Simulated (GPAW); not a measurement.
The system is CuO.

```xyz
4
Lattice="3.4221 0.0000 0.0000 0.0000 3.4221 0.0000 0.0000 0.0000 4.2605" Properties=species:S:1:pos:R:3 pbc="T T T"
Cu    0.0000    1.7110    0.0000
Cu    1.7110    0.0000    2.1302
O     0.0000    0.0000    1.0651
O     0.0000    0.0000    3.1953
```

Measurements of this composition are mostly on another form, of space group No. 15.

Base run:

- Program: GPAW 26.7.0
- Functional: SCAN
- Potentials or basis: GPAW PAW data sets (gpaw-data 1.2.1)
- Cutoff: 800 eV
- Basis: pw
- k mesh: 6 × 6 × 5
- Occupations: fermi-dirac, width 0.05 eV
- Spin: no spin polarisation

Its results: pressure -7.6 GPa.

Problem. After a change of settings the same cell gave: pressure -6.8 GPa. Which change was it?
A. functional from SCAN to revPBE; potentials or basis from GPAW PAW data sets (gpaw-data 1.2.1) to the program's PAW data sets (release 1.2.1) made for this functional
B. functional from SCAN to MS2; band points from 80 to 100
C. functional from SCAN to BLYP; potentials or basis from GPAW PAW data sets (gpaw-data 1.2.1) to PAW data sets generated in the run's folder for this functional
D. functional from SCAN to LDA; potentials or basis from GPAW PAW data sets (gpaw-data 1.2.1) to the program's PAW data sets (release 1.2.1) made for this functional

Solution. B.

Caveats: with this Cu data set, volumes or pressures lay over 1.5 % or 2 GPa off other programs in two to four cells of ten; the PAW data sets were made with another functional, which shifts forces and pressure a little; the run has no spin polarisation.

Runs at the PBE level aren't shown here.

Time and hardware: 9 timed runs behind this (inputs of 4 atoms) needed 3.3 to 10 min of wall time each (median 3.7 min), on one thread of Arm Neoverse V1 or Intel Xeon Platinum 8259CL (Skylake/Cascade Lake). Of these: revPBE band structure, 3.4 min; BLYP band structure, 3.7 min; LDA band structure, 4.1 min; MS2 band structure, 9.6 min; SCAN band structure, 10 min. The times give a sense of scale, and aren't a controlled comparison. The hosts were shared with other jobs, which can slow a run.
